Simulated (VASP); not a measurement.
Runs of VASP 6.6.1 on MoN2. The structure is trigonal, space group R3m (No. 160). The conventional cell has a = 2.854 Å, b = 2.854 Å, c = 15.938 Å, α = 90.00°, β = 90.00°, γ = 120.00°. Around Mo (site symmetry 3m) lie 6 N at 1.98 to 2.04 Å. Around N (site symmetry 3m) lie 3 Mo at 2.04 Å and 1 N at 2.30 Å. N (site symmetry 3m) has 3 Mo at 1.98 Å as nearest neighbours. The cell was built by a generator and isn't the measured one.

```tsv
k mesh	cutoff (eV)	mesh quality	gap on the mesh (eV)	pressure (GPa)	largest force (eV/Å)
12 × 12 × 12	520	not flagged	none	13.9	(a)
9 × 9 × 9	600	not flagged	none	13.6	0.76
15 × 15 × 15	520	not flagged	none	13.8	0.75
9 × 9 × 9	450	not flagged	none	-	0.76
18 × 18 × 18	520	not flagged	none	13.8	(b)
6 × 6 × 6	520	coarse	none	13.9	1.06
9 × 9 × 9	700	not flagged	none	13.6	0.76
9 × 9 × 9	520	not flagged	none	13.7	0.76
```

Alike in all rows: task single point; level PBE+D3(BJ); potentials or basis VASP PAW PBE potentials, release 64 (Mo_sv, N); no spin polarisation; cell as given; smearing gaussian 0.02 eV.

Task: Estimate the missing entries.

Result: (a) 0.82; (b) 0.74.

Caveats: some runs use coarse meshes; pairwise dispersion overbinds metals, which lowers pressure and volume; the cutoff is under 1.25 times the usual one of these potentials, so pressure, stress and relaxed cells hold a basis-set (Pulay) error (some runs); forces of over 1 eV/Å show positions far from the minimum, so gaps and moduli don't describe the material at rest (some runs).

A k mesh can miss the band edges, and the runs leave out spin-orbit coupling on Mo.

A gap of «none» marks a metal or a gap under the smearing width.

Not every run made on this cell is shown here.

Cost: 8 timed runs behind this (PBE+D3(BJ) single point; inputs of 3 atoms) took 40 s to 9.6 min of wall time each (median 1.9 min), on one MPI rank of Intel Xeon 6975P-C (Granite Rapids). Launch command: `mpirun -np 1 vasp_std > vasp.out`. The hosts were shared, so the times are rough.
